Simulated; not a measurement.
All numbers below come from DFT PBE, scalar-relativistic, plane waves, PAW. All cells share a 420 eV cutoff and Γ-centred k meshes spaced about 0.3 Å⁻¹ or finer (0.25 for metals, 2π included). Collinear spin where magnetic atoms keep a moment.

Temperature and zero-point effects are left out.

Two forms of Ta₂Ge₅Mo were relaxed alike.

A. (no moments)

```cif
data_structure
_symmetry_space_group_name_H-M 'P4/mmm'
_symmetry_Int_Tables_number 123
_cell_length_a 3.6061
_cell_length_b 3.6061
_cell_length_c 10.8850
_cell_angle_alpha 90.000
_cell_angle_beta 90.000
_cell_angle_gamma 90.000
_cell_volume 141.55
loop_
_atom_site_label
_atom_site_type_symbol
_atom_site_symmetry_multiplicity
_atom_site_Wyckoff_symbol
_atom_site_fract_x
_atom_site_fract_y
_atom_site_fract_z
_atom_site_occupancy
Ta1 Ta 2 h 0.50000 0.50000 0.62534 1
Ge1 Ge 4 i 0.00000 0.50000 0.81836 1
Ge2 Ge 1 b 0.00000 0.00000 0.50000 1
Mo1 Mo 1 c 0.50000 0.50000 0.00000 1
```

B. (no moments)

```cif
data_structure
_symmetry_space_group_name_H-M 'P4/mmm'
_symmetry_Int_Tables_number 123
_cell_length_a 3.9101
_cell_length_b 3.9101
_cell_length_c 9.0038
_cell_angle_alpha 90.000
_cell_angle_beta 90.000
_cell_angle_gamma 90.000
_cell_volume 137.66
loop_
_atom_site_label
_atom_site_type_symbol
_atom_site_symmetry_multiplicity
_atom_site_Wyckoff_symbol
_atom_site_fract_x
_atom_site_fract_y
_atom_site_fract_z
_atom_site_occupancy
Ta1 Ta 1 a 0.00000 0.00000 0.00000 1
Ta2 Ta 1 d 0.50000 0.50000 0.50000 1
Ge1 Ge 4 i 0.00000 0.50000 0.26344 1
Ge2 Ge 1 c 0.50000 0.50000 0.00000 1
Mo1 Mo 1 b 0.00000 0.00000 0.50000 1
```

Problem. Which would you expect to be lower, and how large is the difference?

Solution. A is lower, by 78 meV/atom. A has space group P4/mmm (No. 123), 17.7 Å³/atom and no gap on its mesh; B has space group P4/mmm (No. 123), 17.2 Å³/atom and no gap. Counting Ge atoms around Mo and Ta (those within 1.25 times the shortest such distance or 1.15 times the sum of covalent radii, 1.27 where that leaves under three; a plus sign parts nearer from farther groups; a slash parts the counts of unlike sites), A has Ta 8, Mo 8 and B has Ta 8/4+8, Mo 8. A holds Ge–Ge nets (shortest 2.55 Å); in B the shortest Ge–Ge distance is 2.76 Å, near bonding range too. Even the lower one lies +0.25 eV/atom against the reference forms of the elements (uncorrected), so neither is stable at this level. In A, Ta has 1 Ta at 2.73 Å and 8 Ge at 2.77–2.89 Å; around Ge on a site of symmetry 2mm lie 4 Ge at 2.55 Å, 2 Mo at 2.68 Å and 2 Ta at 2.77 Å; Mo is surrounded by 8 Ge at 2.68 Å; 1 more site not described. In B, around Ta on its first site lie 4 Ge at 2.76 Å and 8 Ge at 3.07 Å; Ge on a site of symmetry 2mm has 4 Ge at 2.76 Å, 2 Mo at 2.89 Å, 2 Ta at 2.89 Å, 2 Ge at 3.07 Å and 2 Ta at 3.07 Å; Mo has 4 Ta at 2.76 Å and 8 Ge at 2.89 Å; 2 more sites not described. Both come from trial cells of a structure search, whose lowest cell (Fmmm, 18.6 Å³/atom) lies 86 meV/atom below the lower of the two.

These runs have no spin–orbit coupling, which can matter for Ta. Trial moments fell under 0.15 μB along the way in P4/mmm; another start might hold them. With atoms moved at random, A came back. B had no clear such test and can be a saddle point. Some structure types and database cells were kept out of the candidates from the start, so a known form may be missing.

Wall-clock times with 8 atoms in the input, where recorded: PBE single point (2 runs), 16 to 35 s each; PBE cell relaxation (3 runs), 63 s to 11 min each. They ran on one thread of Intel Xeon 6975P-C (Granite Rapids). Launch command: `dft run input.yaml --threads 1 --pin off --max-ram 2560MiB --backend cpu --events-out ev --progress --plain --runs-dir out`. The times give a sense of scale, and aren't a controlled comparison. The hosts were shared with other jobs. The program was a development build.
